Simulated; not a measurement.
Method: DFT PBE, scalar-relativistic, plane waves, PAW. All cells share a 420 eV cutoff and Γ-centred k meshes spaced at most about 0.3 Å⁻¹ (about 0.25 or finer for metals, 2π included). No spin polarisation.

Temperature and zero-point effects are left out.

Task: Order these relaxed structures of Sr3Cd by energy, lowest first, with the energy over the lowest of them.
A. Space group Fm-3m (No. 225), cubic, a = 8.744 Å. Around Sr on a site of symmetry m-3m lie 8 Sr at 3.79 Å and 6 Cd at 4.37 Å; around Sr on a site of symmetry -43m lie 4 Cd at 3.79 Å, 4 Sr at 3.79 Å and 6 Sr at 4.37 Å; around Cd lie 8 Sr at 3.79 Å and 6 Sr at 4.37 Å.
B. Space group R-3c (No. 167), trigonal, a = 7.931 Å, c = 22.386 Å. Sr is surrounded by 2 Cd at 3.28 Å; Cd has 6 Sr at 3.28 Å.

Result: B (0 meV/atom), A (29 meV/atom). Forms: B R-3c; A BiF3 (D0_3) type, Fm-3m. Counting all near atoms (those within 1.25 times the shortest distance at each site; a plus sign parts nearer from farther groups): B has Sr 2, Cd 6; A has Sr 8+6, Cd 8+6. Both come from invented guesses.

The k mesh leaves some 4 meV/atom of noise in the energy of each metallic cell. Cells relaxed within their symmetry can be saddle points. Some types were kept out of the candidates beforehand, so the set may lack a known form.
